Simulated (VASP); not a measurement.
A run of VASP 6.6.1 is set up as follows.

File INCAR:

```
SYSTEM = Fe
  PREC = Accurate
  ENCUT = 520
  EDIFF = 1E-6
  ISMEAR = -1
  SIGMA = 0.13605693000000002
  LREAL = .FALSE.
  LASPH = .TRUE.
  NELM = 60
  ALGO = Fast
  ISIF = 2
  LWAVE = .FALSE.
  LCHARG = .FALSE.
  GGA = PE
  NBANDS = 10
```

Contents of KPOINTS:

```
Automatic mesh
0
G
  14 14 14
  0 0 0
```

The input POSCAR:

```
Fe
1.0
    2.2691533647      0.0000000000      0.0000000000
    0.0000000000      2.2691533647      0.0000000000
    0.0000000000      0.0000000000      2.2691533647
Fe
1
Direct
    0.0000000000      0.0000000000      0.0000000000
```

Potentials or basis: VASP PAW PBE potentials, release 64 (Fe).

Launch:

```console
$ cat potpaw_PBE.64/Fe/POTCAR > POTCAR
$ mpirun -np 1 vasp_std > vasp.out
```

Problem. Predict the band gap on the k mesh.

Solution. None (metal or under the smearing width).

Problem. What does it give for the pressure?

Solution. 0.0 GPa.

Caveat: the run has no spin polarisation. Spin polarisation is off, so any magnetic state and its effect on volume and gap are missing.

The PBE single point behind this took 6 s of wall time on one MPI rank of Intel Xeon 6975P-C (Granite Rapids). The host was shared with other jobs.
